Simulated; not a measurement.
**CsCl-type LaAs**

Level of theory: DFT, r²SCAN, scalar-relativistic, no spin polarisation; plane waves to 500 eV with PAW datasets, 10×10×10 k-mesh, Gaussian smearing of 0.05 eV. The datasets are the program's generated set soft_2.

```xyz
2
Lattice="3.7431 0.0000 0.0000 0.0000 3.7431 0.0000 0.0000 0.0000 3.7431" Properties=species:S:1:pos:R:3 pbc="T T T"
La    0.0000    0.0000    0.0000
As    1.8716    1.8716    1.8716
```

This is a trial structure; measured cells of the compound in the Crystallography Open Database are in space group Fm-3m (rock salt).

The cell is relaxed to zero pressure at this level.

The cell has space group Pm-3m (read at 0.01 Å). In it the stress is 0.00, 0.00, 0.00, 0.00, 0.00, 0.00 GPa and the largest force component 0.000 eV/Å. Each change below starts from this cell, without further relaxation. Stress is in GPa, positive in compression, in the order xx, yy, zz, yz, xz, xy; energies are counted from the cell above and are free energies with the smearing's entropy, which match forces and stress in a metal.

Problem. What happens when atom 2 (As) is moved by 0.20 Å along x?

Solution. The energy changes by 18.2 meV per cell, and the force on it along the shift is -0.201 eV/Å (−F/u = 1.00 eV/Å²). Stress: -0.29, 1.25, 1.25, 0.00, 0.00, 0.00.
```tsv
atom	Fx (eV/Å)	Fy	Fz
La1	0.201	0.000	0.000
As2	-0.201	0.000	0.000
```
In a harmonic crystal the energy would rise by −½F·u = ½ × 1.00 × 0.20² eV = 20.1 meV, close to the run's value; the rest is anharmonic or numerical.

Problem. What stress follows from an engineering strain of 2 % in xz, atoms carried along?

Solution. 0.00, 0.09, 0.00, 0.00, 0.32, 0.00 GPa; the energy changes by -1.1 meV per cell.
The stress changes with the wrong sign for a stable crystal (a clamped-atom constant of about -16.2 GPa), so the cell is unstable against this strain on this mesh; in a metal a finer mesh can change the sign.

Problem. All atoms and the cell are disturbed at random:
```xyz
2
Lattice="3.7600 0.0534 0.0588 0.0534 3.8003 -0.0070 0.0588 -0.0070 3.6986" Properties=species:S:1:pos:R:3 pbc="T T T"
La    0.0483    0.0224   -0.0719
As    1.8878    1.9009    1.9471
```
Give the energy change, the stress and the forces.

Solution. 14.7 meV per cell; stress 0.00, -0.79, 1.15, -0.08, 0.24, 0.33 GPa.
```tsv
atom	Fx (eV/Å)	Fy	Fz
La1	-0.130	-0.033	0.130
As2	0.130	0.033	-0.130
```

Scalar-relativistic only: spin–orbit splittings of the heavy atoms' levels are missing. A displaced or strained copy of the relaxed cell lay 0.5 meV/atom lower, so on this mesh the structure isn't a minimum; in a metal a finer mesh can change so small a difference.

Run times: 4 timed runs behind this (r2SCAN single point; inputs of 2 atoms) needed 13 to 57 s of wall time each, on 2 threads of Arm Neoverse V1. Launch command: `dft run input.yaml --threads 2 --pin off --max-ram 2662MiB --backend cpu --events-out ev --progress --plain --runs-dir out`. The hosts were shared, and the program was a development build.
